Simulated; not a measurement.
Level of theory: DFT PBE, scalar-relativistic, plane waves, PAW. Settings: cutoff 420 eV, Γ-centred meshes spaced at most about 0.3 Å⁻¹, and about 0.25 Å⁻¹ or finer for metals (2π included), Gaussian smearing. No spin polarisation in the final relaxations.

These are static total energies at zero pressure.

Compare these two cells of Ge5S, each relaxed at this level.

A.

```
Ge S
1.0
    -2.88092    2.88092    3.89650
     2.88092   -2.88092    3.89650
     2.88092    2.88092   -3.89650
Ge S
5 1
Direct
  0.50000 0.50000 0.50000
  0.00000 0.00000 0.50000
  0.50000 0.00000 0.00000
  0.00000 0.50000 0.00000
  0.50000 0.50000 0.00000
  0.00000 0.00000 0.00000
```

B.

```
Ge S
1.0
     3.76894    0.00000    0.00000
    -1.88447    3.26399    0.00000
     0.00000    0.00000   10.07595
Ge S
5 1
Direct
  0.66667 0.33333 0.84675
  0.00000 0.00000 0.00000
  0.66667 0.33333 0.15325
  0.00000 0.00000 0.32993
  0.00000 0.00000 0.67007
  0.66667 0.33333 0.50000
```

**Question.** Which would you expect to be lower, and how large is the difference?

**Answer.** B is lower, by 44 meV/atom. A has space group I4/mmm (No. 139), 21.6 Å³/atom and no gap on its mesh; B has space group P-6m2 (No. 187), 20.7 Å³/atom and no gap. Counting Ge atoms around S (those within 1.25 times the shortest such distance or 1.15 times the sum of covalent radii; the shortest distance is added where it exceeds 1.18 times the sum of covalent radii), A has S 8 from 2.8 Å and B has S 6 from 2.8 Å. The denser one is the lower, and pressure would at first widen the difference. Even the lower one lies +0.25 eV/atom against the reference forms of the elements (uncorrected), so neither is stable at this level. In A, around Ge on a site of symmetry 2/m lie 2 S at 2.82 Å and 6 Ge at 2.82–2.88 Å; Ge on a site of symmetry 4/mmm is surrounded by 8 Ge at 2.82 Å; S has 8 Ge at 2.82 Å. In B, Ge on a site of symmetry 3m is surrounded by 6 Ge at 2.67–2.81 Å and 1 Ge at 3.09 Å; around Ge on a site of symmetry -6m2 lie 6 Ge at 2.67 Å; around S lie 6 Ge at 2.77 Å; 1 more site not described. Both come from invented guesses.

Cells relaxed within their symmetry can be saddle points.

B's advantage probably comes mainly from its germanium framework. Its shortest Ge–Ge contacts, at 2.67 Å, are clearly shorter than any in A, which allows better p-orbital overlap, while the Ge–S distances differ much less. Neither cell, however, offers the bonding these elements prefer. Germanium favours four directed sp³ bonds and sulfur a few short polar ones, whereas here both have many contacts, all longer than normal single bonds. Electrons spread over so many weak contacts fit the absence of a gap and the positive energy relative to the elements. With so little sulfur, there is also little ionic stabilisation to offset the disrupted germanium network.

The ordering therefore says which of two unfavourable packings is less costly, not what structure a germanium-rich sulfide would adopt. Since GeS is a known compound, stable against the elements, the natural competitor is a mixture of germanium and GeS, against which both cells should fare even worse than against the elements alone.

Timing: of two of the runs behind this (PBE cell relaxation; inputs of 6 atoms), the shorter needed 3.3 min of wall time and the longer 14 min, on one thread of Intel Xeon Platinum 8259CL (Skylake/Cascade Lake). Launch command: `dft run input.yaml --threads 1 --pin off --max-ram 2560MiB --backend cpu --events-out ev --progress --plain --runs-dir out`. The hosts were shared, and the program was a development build.
